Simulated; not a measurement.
Input, command and steps of a relaxation.

```yaml
crystal:
  lattice:
    - [5.155480112, 0.0, 0.0]
    - [-2.5777400561, 4.4647767457, 0.0]
    - [0.0, 0.0, 4.0435320055]
  atoms:
    - { symbol: Li, position: [0.3333333333, 0.6666666667, 0.3007] }
    - { symbol: Li, position: [0.6666666667, 0.3333333333, 0.6993] }
    - { symbol: Sn, position: [0.0, 0.0, 0.0] }
    - { symbol: F, position: [0.1617, 0.8383, 0.7724] }
    - { symbol: F, position: [0.1617, 0.3234, 0.7724] }
    - { symbol: F, position: [0.6766, 0.8383, 0.7724] }
    - { symbol: F, position: [0.8383, 0.1617, 0.2276] }
    - { symbol: F, position: [0.3234, 0.1617, 0.2276] }
    - { symbol: F, position: [0.8383, 0.6766, 0.2276] }
basis:
  ecutwfc: 420
kpoints:
  mp_grid: { grid: [6, 6, 4] }
hamiltonian:
  xc: pbesol
scf:
  occupations: { method: gaussian, width: 0.1 }
  lower_state_search: "off"
output:
  forces: true
  stress: true
  eigenvalues: true
relax:
  adjacent_minimum: "off"
  f_tol: 0.04
  max_steps: 70
  cell: { stress_tol: 0.4 }
```

```bash
dft run input.yaml --threads 1 --pin off --max-ram 2560MiB --backend cpu --events-out ev --progress --plain --runs-dir out
```

Theory: DFT PBEsol, scalar-relativistic, plane waves, PAW.

Of 25 frames 10 are shown, positions in Å and forces in eV/Å; the SCF threshold varies from step to step. Steps run on the plane waves of an earlier cell, with a Pulay correction in the pressure. The basis is chosen afresh for the last frame, the zero of the energies, and at times for earlier ones too; energy and pressure can step there, also at an unchanged geometry. Here that happened at steps 9 (-44 meV/atom, 4.7 GPa), 15 (-28 meV/atom, 1.9 GPa), 19 (-10 meV/atom, 0.3 GPa), 22 (-4 meV/atom, 0.1 GPa); frames between the last choice of the basis and such a step carry an error that grows, as the cell changes, to that size. The end is built of layers, and without a dispersion correction their distances are poorly fixed.

```xyz
9
Lattice="5.1555 0.0000 0.0000 -2.5777 4.4648 0.0000 0.0000 0.0000 4.0435" Properties=species:S:1:pos:R:3:forces:R:3 pbc="T T T" step=1 free_energy_over_end_meV_per_atom=976.02 pressure_GPa=67.59
Li    0.0000    2.9765    1.2159    0.0000    0.0000    0.3277
Li    2.5777    1.4883    2.8276    0.0000    0.0000   -0.3277
Sn    0.0000    0.0000    0.0000    0.0000    0.0000    0.0000
F    -1.3273    3.7428    3.1232    8.2385   -4.7565   -6.2833
F     0.0000    1.4439    3.1232    0.0000    9.5130   -6.2833
F     1.3273    3.7428    3.1232   -8.2385   -4.7565   -6.2833
F     3.9050    0.7220    0.9203   -8.2385    4.7565    6.2833
F     1.2505    0.7220    0.9203    8.2385    4.7565    6.2833
F     2.5777    3.0209    0.9203    0.0000   -9.5130    6.2833
9
Lattice="5.4520 0.0000 0.0000 -2.7260 4.7216 0.0000 0.0000 0.0000 4.1314" Properties=species:S:1:pos:R:3:forces:R:3 pbc="T T T" step=4 free_energy_over_end_meV_per_atom=156.30 pressure_GPa=-0.08
Li    0.0000    3.1477    1.6536    0.0000    0.0000    0.5851
Li    2.7260    1.5739    2.4777    0.0000    0.0000   -0.5851
Sn    0.0000    0.0000    0.0000    0.0000    0.0000    0.0000
F    -1.2824    3.8881    3.0803   -0.0204    0.0117   -0.0711
F     0.0000    1.6669    3.0803    0.0000   -0.0235   -0.0711
F     1.2824    3.8881    3.0803    0.0204    0.0117   -0.0711
F     4.0084    0.8335    1.0511    0.0204   -0.0117    0.0711
F     1.4436    0.8335    1.0511   -0.0204   -0.0117    0.0711
F     2.7260    3.0547    1.0511    0.0000    0.0235    0.0711
9
Lattice="5.4752 0.0000 0.0000 -2.7376 4.7417 0.0000 0.0000 0.0000 4.2581" Properties=species:S:1:pos:R:3:forces:R:3 pbc="T T T" step=6 free_energy_over_end_meV_per_atom=118.12 pressure_GPa=-0.92
Li    0.0000    3.1611    2.1122    0.0000    0.0000    0.1924
Li    2.7376    1.5805    2.1459    0.0000    0.0000   -0.1924
Sn    0.0000    0.0000    0.0000    0.0000    0.0000    0.0000
F    -1.3055    3.9148    3.1698   -0.3127    0.1805    0.1799
F     0.0000    1.6536    3.1698    0.0000   -0.3611    0.1799
F     1.3055    3.9148    3.1698    0.3127    0.1805    0.1799
F     4.0431    0.8268    1.0883    0.3127   -0.1805   -0.1799
F     1.4321    0.8268    1.0883   -0.3127   -0.1805   -0.1799
F     2.7376    3.0880    1.0883    0.0000    0.3611   -0.1799
9
Lattice="5.5339 0.0000 0.0000 -2.7669 4.7925 0.0000 0.0000 0.0000 4.3436" Properties=species:S:1:pos:R:3:forces:R:3 pbc="T T T" step=9 free_energy_over_end_meV_per_atom=66.36 pressure_GPa=4.83
Li    0.0000    3.1950    2.4121    0.0000    0.0000    0.0020
Li    2.7669    1.5975    1.9315    0.0000    0.0000   -0.0020
Sn    0.0000    0.0000    0.0000    0.0000    0.0000    0.0000
F    -1.3639    3.9824    3.2438    0.0124   -0.0072    0.0138
F     0.0000    1.6201    3.2438    0.0000    0.0144    0.0138
F     1.3639    3.9824    3.2438   -0.0124   -0.0072    0.0138
F     4.1308    0.8100    1.0998   -0.0124    0.0072   -0.0138
F     1.4030    0.8100    1.0998    0.0124    0.0072   -0.0138
F     2.7669    3.1724    1.0998    0.0000   -0.0144   -0.0138
9
Lattice="5.8534 0.0000 0.0000 -2.9267 5.0692 0.0000 0.0000 0.0000 4.6902" Properties=species:S:1:pos:R:3:forces:R:3 pbc="T T T" step=12 free_energy_over_end_meV_per_atom=46.87 pressure_GPa=-0.72
Li    0.0000    3.3795    3.2868    0.0000    0.0000    0.0495
Li    2.9267    1.6897    1.4033    0.0000    0.0000   -0.0495
Sn    0.0000    0.0000    0.0000    0.0000    0.0000    0.0000
F    -1.5245    4.2597    3.5747    0.1280   -0.0739   -0.0728
F     0.0000    1.6191    3.5747    0.0000    0.1478   -0.0728
F     1.5245    4.2597    3.5747   -0.1280   -0.0739   -0.0728
F     4.4512    0.8096    1.1155   -0.1280    0.0739    0.0728
F     1.4022    0.8096    1.1155    0.1280    0.0739    0.0728
F     2.9267    3.4501    1.1155    0.0000   -0.1478    0.0728
9
Lattice="5.8340 0.0000 0.0000 -2.9170 5.0524 0.0000 0.0000 0.0000 4.6433" Properties=species:S:1:pos:R:3:forces:R:3 pbc="T T T" step=14 free_energy_over_end_meV_per_atom=43.24 pressure_GPa=0.05
Li    0.0000    3.3683    3.2640    0.0000    0.0000   -0.0078
Li    2.9170    1.6841    1.3793    0.0000    0.0000    0.0078
Sn    0.0000    0.0000    0.0000    0.0000    0.0000    0.0000
F    -1.5113    4.2408    3.5285   -0.0095    0.0055   -0.0010
F     0.0000    1.6232    3.5285    0.0000   -0.0110   -0.0010
F     1.5113    4.2408    3.5285    0.0095    0.0055   -0.0010
F     4.4283    0.8116    1.1148    0.0095   -0.0055    0.0010
F     1.4058    0.8116    1.1148   -0.0095   -0.0055    0.0010
F     2.9170    3.4292    1.1148    0.0000    0.0110    0.0010
9
Lattice="5.9345 0.0000 0.0000 -2.9673 5.1394 0.0000 0.0000 0.0000 4.9087" Properties=species:S:1:pos:R:3:forces:R:3 pbc="T T T" step=17 free_energy_over_end_meV_per_atom=14.64 pressure_GPa=-0.02
Li    0.0000    3.4263    3.6944    0.0000    0.0000   -0.0297
Li    2.9673    1.7131    1.2143    0.0000    0.0000    0.0297
Sn    0.0000    0.0000    0.0000    0.0000    0.0000    0.0000
F    -1.5563    4.3248    3.7900    0.0448   -0.0258    0.0168
F     0.0000    1.6292    3.7900    0.0000    0.0517    0.0168
F     1.5563    4.3248    3.7900   -0.0448   -0.0258    0.0168
F     4.5235    0.8146    1.1187   -0.0448    0.0258   -0.0168
F     1.4110    0.8146    1.1187    0.0448    0.0258   -0.0168
F     2.9673    3.5102    1.1187    0.0000   -0.0517   -0.0168
9
Lattice="5.9222 0.0000 0.0000 -2.9611 5.1287 0.0000 0.0000 0.0000 5.0376" Properties=species:S:1:pos:R:3:forces:R:3 pbc="T T T" step=20 free_energy_over_end_meV_per_atom=4.04 pressure_GPa=0.14
Li    0.0000    3.4192    3.7739    0.0000    0.0000    0.0021
Li    2.9611    1.7096    1.2637    0.0000    0.0000   -0.0021
Sn    0.0000    0.0000    0.0000    0.0000    0.0000    0.0000
F    -1.5503    4.3142    3.9182    0.0098   -0.0057   -0.0076
F     0.0000    1.6291    3.9182    0.0000    0.0113   -0.0076
F     1.5503    4.3142    3.9182   -0.0098   -0.0057   -0.0076
F     4.5114    0.8145    1.1194   -0.0098    0.0057    0.0076
F     1.4108    0.8145    1.1194    0.0098    0.0057    0.0076
F     2.9611    3.4997    1.1194    0.0000   -0.0113    0.0076
9
Lattice="5.9242 0.0000 0.0000 -2.9621 5.1305 0.0000 0.0000 0.0000 5.1370" Properties=species:S:1:pos:R:3:forces:R:3 pbc="T T T" step=22 free_energy_over_end_meV_per_atom=1.12 pressure_GPa=0.12
Li    0.0000    3.4204    3.8794    0.0000    0.0000    0.0008
Li    2.9621    1.7102    1.2577    0.0000    0.0000   -0.0008
Sn    0.0000    0.0000    0.0000    0.0000    0.0000    0.0000
F    -1.5509    4.3158    4.0175    0.0007   -0.0004   -0.0129
F     0.0000    1.6295    4.0175    0.0000    0.0008   -0.0129
F     1.5509    4.3158    4.0175   -0.0007   -0.0004   -0.0129
F     4.5130    0.8147    1.1196   -0.0007    0.0004    0.0129
F     1.4112    0.8147    1.1196    0.0007    0.0004    0.0129
F     2.9621    3.5010    1.1196    0.0000   -0.0008    0.0129
9
Lattice="5.9176 0.0000 0.0000 -2.9588 5.1248 0.0000 0.0000 0.0000 5.2890" Properties=species:S:1:pos:R:3:forces:R:3 pbc="T T T" step=25 free_energy_over_end_meV_per_atom=0.00 pressure_GPa=0.09
Li    0.0000    3.4165    4.0302    0.0000    0.0000   -0.0020
Li    2.9588    1.7083    1.2588    0.0000    0.0000    0.0020
Sn    0.0000    0.0000    0.0000    0.0000    0.0000    0.0000
F    -1.5509    4.3119    4.1639    0.0023   -0.0013   -0.0053
F     0.0000    1.6258    4.1639    0.0000    0.0027   -0.0053
F     1.5509    4.3119    4.1639   -0.0023   -0.0013   -0.0053
F     4.5097    0.8129    1.1251   -0.0023    0.0013    0.0053
F     1.4079    0.8129    1.1251    0.0023    0.0013    0.0053
F     2.9588    3.4990    1.1251    0.0000   -0.0027    0.0053
```

The start puts this composition into another compound's structure type, which needn't suit it. The cell swells from 10.3 to 17.8 Å³ an atom, so the end can be far from any stable crystal. At the end the space group is P-3m1 (tolerance 0.05 Å).

Time: 3.6 min on 1 thread of Arm Neoverse V1 (shared host), peak memory 0.45 GiB.

The k mesh is coarse.